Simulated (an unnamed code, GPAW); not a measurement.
## Photoemission of Si(111) with SH on 25 % of the top atoms and H on the rest

Wanted: the XPS lines and the band structure of Si(111) with SH on 25 % of the top atoms and H on the rest.

Method: DFT, PBE, plane-wave PAW, default files, scalar-relativistic, in the first sound run; inputs show where later runs differ, in the unnamed code and GPAW 26.7.0.

## Step 1: Starting point

The cell holds 33 atoms: 8 H, 1 S and 24 Si. Cell: a = 7.679 Å, b = 7.679 Å, c = 24.924 Å, α = 90.0°, β = 90.0°, γ = 60.0°. It derives from Si. How the cell was made: terminated face; group: SH; share of top atoms: 0.25; rest: H; oxygen in back bonds: 0; lower face: H. Regions: ad, 5 atoms (1 S and 4 H); L1, 4 atoms (4 Si); L2, 4 atoms (4 Si); L3, 4 atoms (4 Si); mid, 4 atoms (4 Si); rest, 12 atoms (8 Si and 4 H). Vacuum lies along c.

## Step 2: Relaxation

The cut or typed positions aren't at rest, and spectra shift with geometry, so the relaxation comes first. 12 atoms are held to stand for the bulk. A dipole correction cancels the field between unlike faces.

The input, input.yaml:

```yaml
crystal:
  lattice:
    - [7.6791796437, 0.0, 0.0]
    - [3.8395898218, 6.6503646517, 0.0]
    - [0.0, 0.0, 24.9237769138]
  atoms:
    - { symbol: H, position: [0.169288916, 0.0, 0.719143691] }
    - { symbol: S, position: [0.0, 0.0, 0.707106992] }
    - { symbol: H, position: [0.5, 0.0, 0.677416468] }
    - { symbol: H, position: [0.0, 0.5, 0.677416468] }
    - { symbol: H, position: [0.5, 0.5, 0.677416468] }
    - { symbol: Si, position: [0.0, 0.0, 0.622448876] }
    - { symbol: Si, position: [0.5, 0.0, 0.622448876] }
    - { symbol: Si, position: [0.0, 0.5, 0.622448876] }
    - { symbol: Si, position: [0.5, 0.5, 0.622448876] }
    - { symbol: Si, position: [0.833333333, 0.333333333, 0.591002879] }
    - { symbol: Si, position: [0.333333333, 0.333333333, 0.591002879] }
    - { symbol: Si, position: [0.833333333, 0.833333333, 0.591002879] }
    - { symbol: Si, position: [0.333333333, 0.833333333, 0.591002879] }
    - { symbol: Si, position: [0.833333333, 0.333333333, 0.496664891] }
    - { symbol: Si, position: [0.333333333, 0.333333333, 0.496664891] }
    - { symbol: Si, position: [0.833333333, 0.833333333, 0.496664891] }
    - { symbol: Si, position: [0.333333333, 0.833333333, 0.496664891] }
    - { symbol: Si, position: [0.166666667, 0.166666667, 0.465218895] }
    - { symbol: Si, position: [0.666666667, 0.166666667, 0.465218895] }
    - { symbol: Si, position: [0.166666667, 0.666666667, 0.465218895] }
    - { symbol: Si, position: [0.666666667, 0.666666667, 0.465218895] }
    - { symbol: Si, position: [0.166666667, 0.166666667, 0.370880907] }
    - { symbol: Si, position: [0.666666667, 0.166666667, 0.370880907] }
    - { symbol: Si, position: [0.166666667, 0.666666667, 0.370880907] }
    - { symbol: Si, position: [0.666666667, 0.666666667, 0.370880907] }
    - { symbol: Si, position: [0.0, 0.0, 0.339434911] }
    - { symbol: Si, position: [0.5, 0.0, 0.339434911] }
    - { symbol: Si, position: [0.0, 0.5, 0.339434911] }
    - { symbol: Si, position: [0.5, 0.5, 0.339434911] }
    - { symbol: H, position: [0.0, 0.0, 0.280856309] }
    - { symbol: H, position: [0.5, 0.0, 0.280856309] }
    - { symbol: H, position: [0.0, 0.5, 0.280856309] }
    - { symbol: H, position: [0.5, 0.5, 0.280856309] }
kpoints:
  mp_grid: { grid: [3, 3, 1] }
scf:
  occupations: { method: fermi_dirac, width: 0.02 }
  n_extra_bands: 23
hamiltonian:
  xc: pbe
  pseudopotentials: { kind: paw }
output:
  forces: true
  write_potential: true
  volumetric_format: []
efield:
  axis: 3
  dipole_correction: true
relax:
  f_tol: 0.03
  max_steps: 70
  constraints: [{ sites: [21, 22, 23, 24, 25, 26, 27, 28, 29, 30, 31, 32] }]
```

Started as:

```bash
dft run input.yaml --threads 8 --pin off --max-ram 24576MiB --backend cpu --events-out ev --progress --plain --runs-dir out
```

Numbers of over 12 decimals in the logs are rounded to 6 here.

What it wrote:

```text
scf.n_extra_bands = 23 over 55 filled bands (N_el = 110.0): the run solves 78 bands
Engine: dft, aarch64-unknown-linux-gnu
Pseudopotentials: kind: paw
Pseudopotential: H, paw, valence charge 1, recommended cutoff 420 eV (normal), H.paw
Pseudopotential: S, paw, valence charge 6, recommended cutoff 420 eV (normal), S.paw
Pseudopotential: Si, paw, valence charge 4, recommended cutoff 420 eV (normal), Si.paw
Functional definition: PBE
  parameter kappa = 0.804
  parameter beta = 0.066725
  exchange = pbe_x(kappa = kappa, mu = beta*pi^2/3)
  correlation = pbe_c(beta = beta)
Crystal: 33 atoms, lattice volume = 1272.841 Å³
Basis set: ecut = 420 eV, 24809 PW (Γ), exchange–correlation on 108×108×360 points (8 copies of the dense FFT grid, shifted against one another)
Bands: 78, of which v1, the nominal top of the filled ones, is band 55 counted from 1 (54 counted from 0)
Symmetry: 1 space group operations
Space group: P1 (ITA 1), of the structure as read, at distance tolerance 1.1e-4 Å
k-points: 5 of 9 (time reversal used)
Non-local potential: H, projectors of the file, l = 0: 2, l = 1: 1
Non-local potential: S, projectors of the file, l = 0: 2, l = 1: 2, l = 2: 2
Non-local potential: Si, projectors of the file, l = 0: 2, l = 1: 2, l = 2: 2
PAW form: soft (Blöchl's): semilocal exchange-correlation on the pseudo side does not see the compensation charge
PAW one-centre angular grid: H, 110 points (default); XC on 64 Gauss nodes
PAW one-centre angular grid: S, 110 points (default); XC on 64 Gauss nodes
PAW one-centre angular grid: Si, 110 points (default); XC on 64 Gauss nodes
Initial density: superposition of atomic densities (neutral atoms: chi_scale 0, normalization atom), corrected by the library's trained network
Initial wavefunctions: pseudopotential atomic-orbital guess
Functional: x = pbe(κ = 0.804, μ = 0.219515), c = pbe(β = 0.066725)
SCF iter   1: F=—  HF=-16287.672138 eV  |F-HF|=—  |Δ(HF+E_count)|=         —  Δρ=2.10e-3  dr2=6.06e-1  ethr=1.77e-3  p=-0.016 e·Å  D=-2.29e-3 V/Å  ΔV_dip=0.06 eV  dr2_dipole=2.73e-4  V_vac-E_F(+/−)=3.80/3.75 eV  ⟨swp⟩=9.4  Hψ=2299  notcnv=0  defer=19
efield: sawtooth ramp at fractional position 0.9500 (placed from the atoms, in the widest stretch of the axis that holds none; the zero of the levels goes with the place), width 0.1000; the density the first Hamiltonian is built on has a dipole p = -0.016 e·Å; the dipole correction subtracts the counter field D = -2.29e-3 V/Å, which shifts the + side's vacuum level by +0.06 eV against the − side's; the planar-averaged density in the ramp window peaks in size at 6.5e-6 e/Å³
preconditioner: auto → Resta (q_TF=auto, 1.814 Å⁻¹)  ε∞=2.8  [insulator: Δε(μ)=1.109 eV  Ē_g=8.057 eV  σ=0.020 eV  W_gap=1.00  n_scr=134 (ndim 8)  ℏωp=10.9 eV  f_vac=0.510  D(μ)=0.00/eV (n_scr^D=0)  ε∞_Penn≈2.8  vacuum switching on, ρ_ref=4.7e-3 e/Å³]
SCF iter   2: F=—  HF=-16287.584048 eV  |F-HF|=—  |Δ(HF+E_count)|=   8.81e-2  Δρ=9.18e-4  dr2=3.89e-2  ethr=5.51e-4  p=-0.013 e·Å  D=-1.87e-3 V/Å  ΔV_dip=0.05 eV  dr2_dipole=5.24e-4  V_vac-E_F(+/−)=4.22/4.18 eV  ⟨swp⟩=3.8  Hψ=581  notcnv=0  defer=81
SCF iter   3: F=—  HF=-16287.580608 eV  |F-HF|=—  |Δ(HF+E_count)|=   3.44e-3  Δρ=3.98e-4  dr2=3.30e-3  ethr=3.54e-5  p=-0.024 e·Å  D=-3.46e-3 V/Å  ΔV_dip=0.09 eV  dr2_dipole=4.83e-5  V_vac-E_F(+/−)=4.19/4.11 eV  ⟨swp⟩=3.0  Hψ=503  notcnv=0  defer=81
SCF iter   4: F=—  HF=-16287.582394 eV  |F-HF|=—  |Δ(HF+E_count)|=   1.79e-3  Δρ=1.54e-4  dr2=3.45e-3  ethr=3.00e-6  p=-0.006 e·Å  D=-8.92e-4 V/Å  ΔV_dip=0.02 eV  dr2_dipole=1.73e-3  V_vac-E_F(+/−)=4.19/4.17 eV  ⟨swp⟩=2.0  Hψ=698  notcnv=0  defer=81
SCF iter   5: F=—  HF=-16287.581940 eV  |F-HF|=—  |Δ(HF+E_count)|=   4.54e-4  Δρ=6.29e-5  dr2=1.73e-4  ethr=3.00e-6  p=-0.025 e·Å  D=-3.55e-3 V/Å  ΔV_dip=0.09 eV  dr2_dipole=4.24e-5  V_vac-E_F(+/−)=4.24/4.15 eV  ⟨swp⟩=2.0  Hψ=405  notcnv=0  defer=81
SCF iter   6: F=-16287.581936 eV  HF=-16287.581931 eV  |F-HF|=4.64e-6  |Δ(HF+E_count)|=   8.58e-6  Δρ=2.49e-5  dr2=9.12e-6  ethr=2.05e-8  p=-0.023 e·Å  D=-3.20e-3 V/Å  ΔV_dip=0.08 eV  dr2_dipole=4.87e-10  V_vac-E_F(+/−)=4.24/4.16 eV  ⟨swp⟩=10.6  Hψ=3534  notcnv=0
SCF 1 converged in 6 iterations: F = -16287.581936 eV  dr2 = 9.12e-6
  greatest PAW one-centre occupation: 0.861 electrons in one spin orbital (limit 2), on the S atom at site 1 (counted from 0), in its partial waves of l = 0
relax step   1: F+E_penalty+E_count = -16287.58193592 eV  Δ(F+E_penalty+E_count) = +0.000e0 eV  max|allowed force component| = 2.920e0 eV/Å  Δτ_max = 0.0000 Å  (6 SCF iters, dr2 threshold 2.25e-5 eV, accepted)
Initial density: handed on by an earlier stage of this run
Initial wavefunctions: those handed on with the density
iter 1 solved again at ethr=1.42e-4 eV; its pass at ethr=3.10e-3 eV (dr2=1.56e-1 eV) is discarded
SCF iter   1: F=—  HF=-16288.095062 eV  |F-HF|=—  |Δ(HF+E_count)|=         —  Δρ=4.49e-3  dr2=1.55e-1  ethr=1.42e-4  p=-0.023 e·Å  D=-3.20e-3 V/Å  ΔV_dip=0.08 eV  dr2_dipole=8.11e-4  V_vac-E_F(+/−)=4.21/4.13 eV  ⟨swp⟩=2.0  Hψ=1443  notcnv=0  defer=76
efield: sawtooth ramp at fractional position 0.9500 (handed on by an earlier solve), width 0.1000; the density the first Hamiltonian is built on has a dipole p = -0.023 e·Å; the dipole correction subtracts the counter field D = -3.20e-3 V/Å, which shifts the + side's vacuum level by +0.08 eV against the − side's; the planar-averaged density in the ramp window peaks in size at 1.3e-6 e/Å³
preconditioner: auto → Resta (q_TF=auto, 1.814 Å⁻¹)  ε∞=2.9  [insulator: Δε(μ)=1.089 eV  Ē_g=7.998 eV  σ=0.020 eV  W_gap=1.00  n_scr=134 (ndim 8)  ℏωp=10.9 eV  f_vac=0.505  D(μ)=0.00/eV (n_scr^D=0)  ε∞_Penn≈2.9  vacuum switching on, ρ_ref=4.6e-3 e/Å³]
SCF iter   2: F=—  HF=-16288.071260 eV  |F-HF|=—  |Δ(HF+E_count)|=   2.38e-2  Δρ=2.23e-3  dr2=3.62e-2  ethr=1.41e-4  p=-0.045 e·Å  D=-6.38e-3 V/Å  ΔV_dip=0.16 eV  dr2_dipole=4.82e-5  V_vac-E_F(+/−)=4.28/4.12 eV  ⟨swp⟩=2.0  Hψ=421  notcnv=0  defer=76
SCF iter   3: F=—  HF=-16288.067610 eV  |F-HF|=—  |Δ(HF+E_count)|=   3.65e-3  Δρ=1.87e-4  dr2=1.12e-3  ethr=3.29e-5  p=-0.054 e·Å  D=-7.62e-3 V/Å  ΔV_dip=0.19 eV  dr2_dipole=3.02e-4  V_vac-E_F(+/−)=4.33/4.14 eV  ⟨swp⟩=2.6  Hψ=638  notcnv=0  defer=76
SCF iter   4: F=—  HF=-16288.067669 eV  |F-HF|=—  |Δ(HF+E_count)|=   5.87e-5  Δρ=8.17e-5  dr2=9.36e-4  ethr=1.02e-6  p=-0.068 e·Å  D=-9.65e-3 V/Å  ΔV_dip=0.24 eV  dr2_dipole=4.58e-4  V_vac-E_F(+/−)=4.35/4.11 eV  ⟨swp⟩=2.0  Hψ=552  notcnv=0  defer=76
[...]
SCF iter   5: F=—  HF=-16288.201795 eV  |F-HF|=—  |Δ(HF+E_count)|=   8.55e-7  Δρ=4.91e-6  dr2=2.03e-6  ethr=1.02e-8  p=-0.072 e·Å  D=-1.02e-2 V/Å  ΔV_dip=0.25 eV  dr2_dipole=9.51e-7  V_vac-E_F(+/−)=4.38/4.12 eV  ⟨swp⟩=2.0  Hψ=413  notcnv=0  defer=81
SCF iter   6: F=—  HF=-16288.201795 eV  |F-HF|=—  |Δ(HF+E_count)|=   6.39e-8  Δρ=1.71e-6  dr2=1.59e-7  ethr=1.84e-9  p=-0.072 e·Å  D=-1.02e-2 V/Å  ΔV_dip=0.25 eV  dr2_dipole=5.84e-9  V_vac-E_F(+/−)=4.38/4.12 eV  ⟨swp⟩=2.0  Hψ=397  notcnv=0  defer=81
SCF iter   7: F=-16288.201795 eV  HF=-16288.201795 eV  |F-HF|=1.04e-9  |Δ(HF+E_count)|=   1.74e-8  Δρ=6.48e-7  dr2=1.33e-8  ethr=9.09e-11  p=-0.072 e·Å  D=-1.02e-2 V/Å  ΔV_dip=0.25 eV  dr2_dipole=1.21e-9  V_vac-E_F(+/−)=4.38/4.12 eV  ⟨swp⟩=10.0  Hψ=2564  notcnv=0
SCF 10 converged in 7 iterations: F = -16288.201795 eV  dr2 = 1.33e-8
relax step  10: F+E_penalty+E_count = -16288.20179485 eV  Δ(F+E_penalty+E_count) = -8.973e-4 eV  max|allowed force component| = 9.844e-3 eV/Å  Δτ_max = 0.0272 Å  (7 SCF iters, accepted)
NSCF: frozen V_eff on 5 k-points
the band table was solved once a step of the walk had ended and its energy, with any forces and stress, was formed, with the checks that follow a solve (2772 applications of the Hamiltonian). They found nothing against the state; the energy, forces and stress were not computed again (output.eigenvalues in the input reference)
WARN: The output density's exchange-correlation potential varies sharply where the density is thin. Do not read a vacuum level from v_tot or v_xc, or from such a field of the output density. On a cell that repeats whose density bears no net charge and no dipole along the vacuum's axis use v_es (v_loc + v_h of the components); under efield.dipole_correction with no amplitude use v_es + v_field, which holds any externa [...]
SCF converged after 7 iterations
Free energy (F): -16288.201795 eV
Harris-Foulkes:  -16288.201795 eV  (|F-HF|=1.04e-9)
Internal energy: -16288.201795 eV  (E = F + TS)
E sigma→0 (E₀):  -16288.201795 eV
Fermi energy:    0.151320 eV
Dipole field:    D = -0.010239 V/Å  (p = -0.072022 e·Å, saw-weighted, corrected)
Work function:   Φ+ = 4.3785 eV   Φ− = 4.1233 eV
Levels:          The Fermi level and band energies are counted from a zero that moves with the ramp; work functions are not
--- Per-component energies (eV) ---
  E_band       = -596.512499
  E_kinetic    = 1182.526691
  E_local      = -29661.931351  (includes V_loc(G=0)·N_el)
  E_nonlocal   = 665.140888
  E_hartree    = 14293.214307
  E_xc         = -1490.548736
  E_vxc        = -1297.617309  (∫ρ·V_xc dr)
  E_paw        = -12912.739467  (= ΣΔE_a)
  E_vpaw       = -70.904046  (= ΣTr[D̂ρ^β])
  E_aug_tail   = -0.009776  (compensation charges beyond the density's cutoff)
  E_efield     = 0.000369  (sawtooth field / dipole correction)
  E_vefield    = -0.153533  (∫n·V_field dr)
  E_ewald      = 11636.145280
  E_smearing   = -0.000000  (= −TS)
  E_closure    = 0.000000  (closes the sum)
  Σ components = -16288.201795   (vs F -16288.201795, Δ=0.00e0)
--- Forces (eV/Å), atoms counted from 1 ---
  atom   1  H     -0.00146179     0.00177920    -0.00122863
  atom   2  S      0.00094410     0.00200810    -0.00675316
  atom   3  H      0.00158206    -0.00125049     0.00108184
  atom   4  H     -0.00032548     0.00495873    -0.00137061
  atom   5  H     -0.00052831     0.00182211    -0.00532347
  atom   6  Si     0.00309291    -0.00343972     0.00058945
  atom   7  Si    -0.00424536     0.00373544     0.00006529
  atom   8  Si     0.00146216    -0.00408517    -0.00147328
  atom   9  Si    -0.00278562     0.00242526    -0.00762609
  atom  10  Si     0.00205764    -0.00198195     0.00653408
  atom  11  Si    -0.00240479    -0.00595886    -0.00143539
  atom  12  Si     0.00075242     0.00568584     0.00905792
  atom  13  Si     0.00056992     0.00827793     0.00542232
  atom  14  Si    -0.00190405    -0.00472955    -0.00202199
  atom  15  Si     0.00274757     0.00777898     0.00214831
  atom  16  Si    -0.00561595    -0.00984383     0.00133755
  atom  17  Si     0.00376837    -0.00851517     0.00027987
  atom  18  Si    -0.00006902    -0.00209037     0.00635697
  atom  19  Si    -0.00045109    -0.00091433    -0.00054121
  atom  20  Si    -0.00017285    -0.00034807    -0.00508007
  atom  21  Si    -0.00012298     0.00622966     0.00288616
  atom  22  Si     0.00244997     0.00106972    -0.07747563
  atom  23  Si    -0.00349562    -0.00471840    -0.07154635
  atom  24  Si    -0.00641145    -0.00285965    -0.06813167
  atom  25  Si     0.01020178     0.00461758    -0.08055637
  atom  26  Si     0.00050372     0.00035335     0.85395290
  atom  27  Si     0.00024709    -0.00231823     0.84699300
  atom  28  Si    -0.00112463     0.00199037     0.84586954
  atom  29  Si    -0.00031501     0.00044354     0.85504461
  atom  30  H     -0.00006032    -0.00022017    -0.77635695
  atom  31  H     -0.00034278     0.00110269    -0.77717116
  atom  32  H      0.00043919    -0.00127154    -0.77734573
  atom  33  H      0.00100870     0.00025314    -0.77613741
  max |Σ_I F_I| component: 4.46e-5 eV/Å
--- Band table (eV; the first three rows and the last of 5) ---
  k-point 0: bands = [... 51 lower, -0.8606, -0.8262, -0.4150, -0.3973, 0.7105, 0.7175, 0.7181, 1.1877, ... 19 higher]
  k-point 1: bands = [... 51 lower, -1.5961, -1.4314, -1.3373, -0.8082, 0.8569, 1.4519, 1.5461, 1.6229, ... 19 higher]
  k-point 2: bands = [... 51 lower, -1.6060, -1.4288, -1.3318, -0.8068, 0.8584, 1.4542, 1.5428, 1.6225, ... 19 higher]
  k-point 4: bands = [... 51 lower, -1.7863, -1.6214, -1.5730, -1.4768, 1.8644, 2.1079, 2.1466, 2.1715, ... 19 higher]
--- Relaxed structure (10 steps of the walk, 9 accepted, 0 SCFs on fresh bases) ---
  F+E_penalty+E_count = -16288.20179485 eV   max|allowed force component| = 9.844e-3 eV/Å
  atoms:
    - { symbol: H, position: [0.095612, 0.080567, 0.719520] }
    - { symbol: S, position: [-0.011033, -0.013822, 0.710618] }
    - { symbol: H, position: [0.498136, -0.000714736, 0.683852] }
    - { symbol: H, position: [8.309199706926784e-5, 0.497205, 0.683940] }
    - { symbol: H, position: [0.500642, 0.499304, 0.684354] }
    - { symbol: Si, position: [-0.000115122, -0.00114923, 0.623545] }
    - { symbol: Si, position: [0.499015, -0.000700136, 0.623484] }
    - { symbol: Si, position: [6.390529803704248e-5, 0.498291, 0.623584] }
    - { symbol: Si, position: [0.500006, 0.498815, 0.624112] }
    - { symbol: Si, position: [0.832354, 0.332817, 0.592401] }
    - { symbol: Si, position: [0.333384, 0.332811, 0.592630] }
    - { symbol: Si, position: [0.832796, 0.831943, 0.592643] }
    - { symbol: Si, position: [0.333736, 0.831221, 0.592377] }
    - { symbol: Si, position: [0.833378, 0.333512, 0.497603] }
    - { symbol: Si, position: [0.333411, 0.333124, 0.497819] }
    - { symbol: Si, position: [0.833594, 0.833673, 0.497722] }
    - { symbol: Si, position: [0.333295, 0.833429, 0.497571] }
    - { symbol: Si, position: [0.166661, 0.166779, 0.465583] }
    - { symbol: Si, position: [0.666586, 0.166988, 0.465620] }
    - { symbol: Si, position: [0.166949, 0.666414, 0.465635] }
    - { symbol: Si, position: [0.666813, 0.666885, 0.465577] }
    - { symbol: Si, position: [0.166667, 0.166666667, 0.370881] }
    - { symbol: Si, position: [0.666667, 0.166666667, 0.370881] }
    - { symbol: Si, position: [0.166666667, 0.666666667, 0.370881] }
    - { symbol: Si, position: [0.666666667, 0.666666667, 0.370881] }
    - { symbol: Si, position: [0.0, 0.0, 0.339435] }
    - { symbol: Si, position: [0.5, 0.0, 0.339435] }
    - { symbol: Si, position: [0.0, 0.5, 0.339435] }
    - { symbol: Si, position: [0.5, 0.5, 0.339435] }
    - { symbol: H, position: [0.0, 0.0, 0.280856309] }
    - { symbol: H, position: [0.5, 0.0, 0.280856309] }
    - { symbol: H, position: [0.0, 0.5, 0.280856309] }
    - { symbol: H, position: [0.5, 0.5, 0.280856309] }
```

Wall time 61 s (8 threads of Arm Neoverse V2, shared host); peak memory 2.5 GiB.

Step by step:

| step | energy less that of the first step (eV) | largest force component (eV/Å) |
| --- | --- | --- |
| 1 | 0.0000 | 2.9204 |
| 2 | -0.4856 | 1.1290 |
| 3 | -0.5960 | 0.6095 |
| 4 | -0.5721 | 0.4906 |
| 5 | -0.6128 | 0.1571 |
| 6 | -0.6160 | 0.0515 |
| 7 | -0.6174 | 0.0329 |
| 8 | -0.6180 | 0.2390 |
| 9 | -0.6190 | 0.0526 |
| 10 | -0.6199 | 0.0098 |

Relaxation step 4 was tried and not accepted.

The atoms that moved most (Å):

```csv
atom,dx,dy,dz,length
H1,-0.256,0.536,0.009,0.594
S2,-0.138,-0.092,0.088,0.187
H5,0.002,-0.005,0.173,0.173
H4,-0.010,-0.019,0.163,0.164
H3,-0.017,-0.005,0.160,0.161
Si12,-0.009,-0.009,0.041,0.043
Si9,-0.004,-0.008,0.041,0.042
Si11,-0.002,-0.003,0.041,0.041
```

This step gave:

| Property | Result |
| --- | --- |
| free energy | -16288.2018 eV |
| Fermi energy | 0.1513 eV |
| symmetry operations | 1 |
| gap on the k-mesh | 1.108 eV |
| ionisation potential, upper face | 4.927 eV |
| upper vacuum level less the lowest empty level (Kohn–Sham affinity) | 3.819 eV |
| ionisation potential, lower face | 4.672 eV |

The relaxation ends 19 meV an atom lower, with a largest force component of 0.0098 eV/Å on the free atoms.

(Part 1 of 4 ends here.)

[Logs are printed without paths, hosts, clocks, repeated set-up lines and the standing remarks that a program may print on its own settings, such as how far it seeks lower states.]

[Hosts, paths, dates, database ids (printed as entryN), source tags and the programs' standing remarks are cut or masked in the printed files.]

[Maps of the electrostatic potential energy from the unnamed code leave out the sawtooth potential of an applied field or a dipole correction, so their vacuum need not be flat; work functions include it.]
